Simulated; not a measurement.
All numbers below come from DFT PBE, scalar-relativistic, plane waves, PAW. All cells share a 420 eV cutoff and Γ-centred k meshes spaced at most about 0.3 Å⁻¹ (about 0.25 or finer for metals, 2π included). Collinear spin in cells that started with moments and kept them past the coarse steps, no spin elsewhere.

Each of these unrelaxed guesses is relaxed in cell and atoms within its symmetry. A guess keeps its type if space group and coordination stay and the shape of the cell changes little (axis ratios within about 15 %, angles within 6°); the volume may change.

1. K4CuPb

```
CELL_PARAMETERS angstrom
5.89627 0.00000 0.00000
-2.94814 5.10632 0.00000
0.00000 0.00000 6.42680
ATOMIC_POSITIONS crystal
K 0.33333 0.66667 0.00000
K 0.66667 0.33333 0.00000
K 0.33333 0.66667 0.50000
K 0.66667 0.33333 0.50000
Cu 0.00000 0.00000 0.50000
Pb 0.00000 0.00000 0.00000
```

2. Be2CdO3

```
CELL_PARAMETERS angstrom
4.60278 0.00000 0.00000
-2.30139 3.98612 0.00000
0.00000 0.00000 3.77618
ATOMIC_POSITIONS crystal
Be 0.66667 0.33333 0.29300
Be 0.33333 0.66667 0.70700
Cd 0.00000 0.00000 0.50000
O 0.50000 0.00000 0.00000
O 0.00000 0.50000 0.00000
O 0.50000 0.50000 0.00000
```

3. VAgC4N4 (collinear spin from parallel moments)

```
CELL_PARAMETERS angstrom
6.00387 0.00000 0.00000
0.00000 6.00387 0.00000
0.00000 0.00000 6.00387
ATOMIC_POSITIONS crystal
V 0.50000 0.50000 0.50000
Ag 0.00000 0.00000 0.00000
C 0.19444 0.19444 0.19444
C 0.19444 0.80556 0.80556
C 0.80556 0.19444 0.80556
C 0.80556 0.80556 0.19444
N 0.30695 0.30695 0.30695
N 0.30695 0.69305 0.69305
N 0.69305 0.30695 0.69305
N 0.69305 0.69305 0.30695
```

Question: Which guesses survive the relaxation?

Answer: Guesses 1 and 3 keep their type.

| guess | kept | start group | end group | V start (Å³/atom) | V end | b/a and c/a, end over start | nearest neighbours start | nearest neighbours end |
| --- | --- | --- | --- | --- | --- | --- | --- | --- |
| 1 | yes | P6/mmm | P6/mmm | 32.2 | 41.4 | 1.00, 0.99 | Cu 8, K 8, Pb 8 | Cu 8, K 8, Pb 8 |
| 2 | no | P-3m1 | P6/mmm | 11.5 | 12.1 | - | Be 3, Cd 18, O 2 | Be 3, Cd 26, O 2 |
| 3 | yes | P-43m | P-43m | 21.6 | 22.4 | 1.00, 1.00 | Ag 4, C 1, N 1, V 4 | Ag 4, C 1, N 1, V 4 |

Neighbours count within 15 % of an atom's shortest distance; end groups are read at 0.02 Å (0.05 Å in metals).

No dispersion correction is applied, so the spacing and binding between layers, chains or molecules are poorly described (Be2CdO3 P6/mmm). These runs have no spin–orbit coupling, which can matter for Pb. A magnetic state wasn't ruled out in cells without spin, among them Be2CdO3 P6/mmm. The magnetic state reached may not be the lowest. Cells relaxed within their symmetry can be saddle points.

Timing: 3 of the runs behind this (PBE cell relaxation; inputs of 6 to 10 atoms) needed 84 s to 4.1 min of wall time each, on one thread of Arm Neoverse V1 or Intel Xeon Platinum 8259CL (Skylake/Cascade Lake). Launch command: `dft run input.yaml --threads 1 --pin off --max-ram 2560MiB --backend cpu --events-out ev --progress --plain --runs-dir out`. The hosts were shared, so the times are rough. The program was a development build.
